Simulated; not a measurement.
**ThSi2 (fluorite structure)**

Computed with an electronic-structure code (plane waves, PAW, 420 eV cutoff): PBE, scalar-relativistic, no spin polarisation, Γ-centred 10×10×10 mesh, 0.05 eV Gaussian smearing. The datasets are the program's generated set soft_2.

```
Th Si
1.0
     0.00000    3.40271    3.40271
     3.40271    0.00000    3.40271
     3.40271    3.40271    0.00000
Th Si
1 2
Direct
  0.00000 0.00000 0.00000
  0.25000 0.25000 0.25000
  0.75000 0.75000 0.75000
```

The start was a prototype's sites filled with these elements. The Crystallography Open Database lists the compound in space group P6/mmm, so this is a trial structure.

Cell and atoms are those of this level's equilibrium.

The cell has space group Fm-3m (read at 0.01 Å). In it the stress is 0.01, 0.01, 0.01, 0.00, 0.00, 0.00 GPa and the largest force component 0.000 eV/Å. Each change below starts from this cell, without further relaxation. Stress is in GPa, positive in compression, in the order xx, yy, zz, yz, xz, xy; energies are counted from the cell above and are free energies with the smearing's entropy, which match forces and stress in a metal.

Problem. What happens when atom 1 (Th) is moved by 0.08 Å along y?

Solution. The energy changes by 27.2 meV per cell, and the force on it along the shift is -0.678 eV/Å (−F/u = 8.48 eV/Å²). Stress: 0.26, 0.01, 0.26, 0.00, 0.00, 0.00.
```
atom  Fx (eV/Å)      Fy     Fz
 Th1      0.000  -0.678  0.000
 Si2      0.000   0.339  0.000
 Si3      0.000   0.339  0.000
```
In a harmonic crystal the energy would rise by −½F·u = ½ × 8.48 × 0.08² eV = 27.1 meV, which matches.

Problem. One atom was moved along a Cartesian axis, and these forces appeared. Which atom, and about how far?
```
atom  Fx (eV/Å)      Fy     Fz
 Th1      0.000   0.829  0.000
 Si2      0.000   0.009  0.000
 Si3      0.000  -0.837  0.000
```

Solution. Atom 3 (Si) is moved by 0.20 Å along y; the energy changes by 82.6 meV per cell.

Problem. A single strain component, atoms carried along, gave the stress -0.79, -0.29, -0.79, 0.00, 0.00, 0.00. Which component, and about how large?

Solution. An engineering strain of 1 % in yy; the energy changes by 0.7 meV per cell.

Problem. A single strain component, atoms carried along, gave the stress 0.02, 0.02, 0.02, 0.62, 0.00, 0.00. Which component, and about how large?

Solution. An engineering strain of -1 % in yz; the energy changes by 1.5 meV per cell.

Problem. All atoms and the cell are disturbed at random:
```
CELL_PARAMETERS angstrom
0.02454 3.47018 3.42516
3.37200 0.03245 3.41725
3.39246 3.48272 0.01199
ATOMIC_POSITIONS crystal
Th 0.01618 0.00498 0.98513
Si 0.23554 0.24375 0.26075
Si 0.74828 0.75128 0.75412
```
Give the energy change, the stress and the forces.

Solution. 55.7 meV per cell; stress -0.77, 0.40, -0.59, -0.24, -0.07, 0.22 GPa.
| atom | Fx (eV/Å) | Fy | Fz |
| --- | --- | --- | --- |
| Th1 | 0.389 | -0.031 | -0.875 |
| Si2 | -0.223 | -0.004 | 0.464 |
| Si3 | -0.165 | 0.035 | 0.411 |

Problem. All atoms and the cell are disturbed at random:
```xyz
3
Lattice="0.0275 3.4568 3.4622 3.4717 0.0492 3.4405 3.4793 3.4428 0.0416" Properties=species:S:1:pos:R:3 pbc="T T T"
Th    0.0517   -0.0201    0.0378
Si    1.7401    1.7414    1.7256
Si    5.1868    5.2276    5.1809
```
Give the energy change, the stress and the forces.

Solution. 70.9 meV per cell; stress -1.40, -1.68, -1.66, -1.73, 0.16, -0.96 GPa.
```tsv
atom	Fx (eV/Å)	Fy	Fz
Th1	-0.621	0.332	-0.464
Si2	0.098	-0.124	0.106
Si3	0.523	-0.207	0.357
```

For elements this heavy, spin–orbit coupling would shift levels and gaps; it isn't included here.

Time and hardware: 7 timed runs behind this (PBE single point; inputs of 3 atoms) took 8.4 to 67 s of wall time each (median 22 s), on 2 threads (processor not recorded). The program was a development build.
